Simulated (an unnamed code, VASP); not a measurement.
**CsBr in VASP and in the unnamed code**

Contents of POSCAR:

```
CsBr
1.0
    0.0000000000      3.7684990002      3.7684990002
    3.7684990002      0.0000000000      3.7684990002
    3.7684990002      3.7684990002      0.0000000000
Cs Br
1 1
Direct
    0.0000000000      0.0000000000      0.0000000000
    0.5000000000      0.5000000000      0.5000000000
```

The input INCAR.step1:

```
SYSTEM = CsBr
PREC = Accurate ; ENCUT = 520
ISMEAR = 0 ; SIGMA = 0.01
LREAL = .FALSE. ; LASPH = .TRUE.
NELM = 100 ; NBANDS = 15
GGA = PE ; ALGO = Normal
EDIFF = 1E-4 ; LWAVE = .TRUE.
LCHARG = .FALSE.
```

The input INCAR.step2:

```
SYSTEM = CsBr
PREC = Accurate ; ENCUT = 520
EDIFF = 1E-6 ; ISMEAR = 0
SIGMA = 0.01 ; LREAL = .FALSE.
LASPH = .TRUE. ; NELM = 100
ALGO = Normal ; ISIF = 2
LWAVE = .FALSE. ; LCHARG = .FALSE.
METAGGA = R2SCAN ; LMIXTAU = .TRUE.
NBANDS = 15 ; ISTART = 1
```

File KPOINTS:

```
Automatic mesh
0
G
  6 6 6
  0 0 0
```

Input for the unnamed code:

```yaml
crystal:
  lattice:
    - [0.0, 3.7684990002, 3.7684990002]
    - [3.7684990002, 0.0, 3.7684990002]
    - [3.7684990002, 3.7684990002, 0.0]
  atoms:
    - { symbol: Cs, position: [0.0, 0.0, 0.0] }
    - { symbol: Br, position: [0.5, 0.5, 0.5] }
kpoints:
  mp_grid: { grid: [6, 6, 6] }
  band_path:
    path:
      - [0.0, 0.0, 0.0]
      - [0.5, 0.0, 0.5]
      - [0.625, 0.25, 0.625]
      - [0.375, 0.375, 0.75]
      - [0.5, 0.5, 0.5]
      - [0.5, 0.25, 0.75]
    npoints: 1
hamiltonian:
  xc: r2scan
scf:
  occupations: { method: fixed }
  n_extra_bands: 4
output:
  forces: true
  stress: true
  eigenvalues: true
  write_density: true
  write_potential: true
  elf: true
  volumetric_format: npy
```

Change from the starting cell: hydrostatic strain +3.0%.

Alike in both runs: task single point; functional r2SCAN; k mesh 6 × 6 × 6; no spin polarisation.

|  | VASP | unnamed code |
| --- | --- | --- |
| version | VASP 6.6.1 | unnamed code |
| potentials or method | VASP PAW PBE potentials, release 64 (Cs_sv, Br) | plane waves, PAW |
| plane-wave cutoff (eV) | 520 | 500 |
| occupations | gaussian, width 0.01 eV | fixed |
| valence electrons in the cell | 16 | 16 |

```csv
,VASP,unnamed code,unnamed code less VASP
gap on the k mesh at the Fermi level (eV),4.68,4.69,+0.012
pressure (GPa),-0.8,-0.9,-0.01
```

Caveats: the PAW data sets were made with another functional, which shifts forces and pressure a little (VASP); spin-orbit coupling is left out, which moves the levels of the heavy elements.

How long it took:

- unnamed code: 8.7 s of wall time on 4 threads (processor not recorded), started by `dft run input.yaml --threads 4 --pin off --max-ram 3686MiB --backend cpu --events-out ev --progress --plain --runs-dir out`.

Each run was timed once on a shared host, so it is rough. A run may also have computed things that aren't shown. The unnamed code was a development build.
